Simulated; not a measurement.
This trial cell of Be4TeSe3 was written down by chemical analogy (Pmn2_1, No. 31). Its size is a guess.

```cif
data_structure
_symmetry_space_group_name_H-M 'Pmn2_1'
_symmetry_Int_Tables_number 31
_cell_length_a 7.3800
_cell_length_b 6.3900
_cell_length_c 6.0100
_cell_angle_alpha 90.000
_cell_angle_beta 90.000
_cell_angle_gamma 90.000
_cell_volume 283.42
loop_
_atom_site_label
_atom_site_type_symbol
_atom_site_symmetry_multiplicity
_atom_site_Wyckoff_symbol
_atom_site_fract_x
_atom_site_fract_y
_atom_site_fract_z
_atom_site_occupancy
Be1 Be 2 a 0.50000 0.83300 0.37500 1
Be2 Be 4 b 0.75000 0.66700 0.87500 1
Be3 Be 2 a 0.00000 0.83300 0.37500 1
Te1 Te 2 a 0.00000 0.83300 0.00000 1
Se1 Se 2 a 0.50000 0.83300 0.00000 1
Se2 Se 4 b 0.75000 0.66700 0.50000 1
```

Computed with an electronic-structure code, DFT PBE, scalar-relativistic, plane waves, PAW. Cutoff 420 eV, Gaussian smearing, Γ-centred meshes. Cell and atoms relax first on a coarse mesh, the cell is then made exact in the group found at 0.06 to 0.08 Å, and last on a converged mesh; the steps can't lower the symmetry of their start. No spin polarisation.

A guess keeps its type if space group and coordination stay and the shape of the cell changes little (axis ratios within about 15 %, angles within 6°); the volume may change.

**Question.** Will the relaxed cell still be of the starting type?

**Answer.** It keeps its type. The symmetry stays Pmn2_1 (No. 31). The volume per atom grows by 5.2 %, from 17.7 to 18.6 Å³. The shortest distance goes from 2.25 Å (Be–Se and Be–Te) to 2.24 Å (Be–Se). Counting neighbours within 15 % of an atom's shortest distance, the start has Be 4, Se 4, Te 4 and the end Be 4, Se 4, Te 4.

Formation energies are uncorrected and refer to the elements' standard structures at the same level.

**Question.** At what energy does it end?

**Answer.** −0.661 eV/atom. A negative formation energy is needed for stability but isn't enough: competing phases decide.

The last run used a 4×4×4 mesh for its 16-atom cell and Gaussian smearing of 0.02 eV. These runs have no spin–orbit coupling, which can matter for Te. The reference forms of Se and Te are held partly by dispersion forces, which this level lacks. A later test with randomly moved atoms came back to the same energy, though modes that don't fit the test's cell weren't probed.

Of two of the runs behind this (PBE cell relaxation; inputs of 16 atoms), the shorter took 43 s of wall time and the longer 4.6 min, on one thread of Intel Xeon Platinum 8488C (Sapphire Rapids). Launch command: `dft run input.yaml --threads 1 --pin off --max-ram 2560MiB --backend cpu --events-out ev --progress --plain --runs-dir out`. The hosts were shared, and the program was a development build.
